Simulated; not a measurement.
CrN:

```
Cr N
1.0
     2.60648    0.00000    0.00000
     0.00000    2.60648    0.00000
     0.00000    0.00000    2.60648
Cr N
1 1
Cartesian
  0.0000 0.0000 0.0000
  1.3032 1.3032 1.3032
```

The cell comes from a database or a generator and needn't be the stable form of this composition.

Base run:

- Program: an electronic-structure code
- Functional: PBEsol
- Potentials or basis: built-in PAW
- Cutoff: 420 eV (not typed: the program's choice for these potentials)
- k mesh: 7 × 7 × 7
- Occupations: gaussian, width 0.05 eV
- Spin: collinear spin, random start
- Starting moments: [2.34, 0.0] μB
- Hubbard terms: Cr d U = 4 eV

Its results: band gap on the k mesh none (metal or under the smearing width); pressure 15.0 GPa; net moment 3.00 μB per cell; site moments Cr +3.16; N -0.64 μB.

**Question.** The run is repeated on the same cell with these changes: hubbard terms from Cr d U = 4 eV to Cr d U = 2 eV; moments at the start from [2.34, 0.0] to [3.37, 0.0]. What comes out?

**Answer.** Band gap on the k mesh none (metal or under the smearing width); pressure -32.3 GPa; net moment 1.29 μB per cell; site moments Cr +1.50; N -0.39 μB.

Caveats: the magnetic or orbital state may not be the lowest; a cell with one magnetic atom can't hold antiferromagnetic order, which such compounds often take; the PAW data sets come from PBE, with cores solved anew for the run's functional, which leaves a small shift of forces and pressure; the pressure on the cell as given is tens of GPa (some runs).

Cost: of two timed runs behind this (PBEsol+U single point; inputs of 2 atoms), the shorter needed 5.8 s of wall time and the longer 7.8 s, on 2 threads of Arm Neoverse V1. Launch command: `dft run input.yaml --threads 2 --pin off --max-ram 5632MiB --backend cpu --events-out ev --progress --plain --runs-dir out`. The hosts were shared, so the times are rough. The program was a development build.
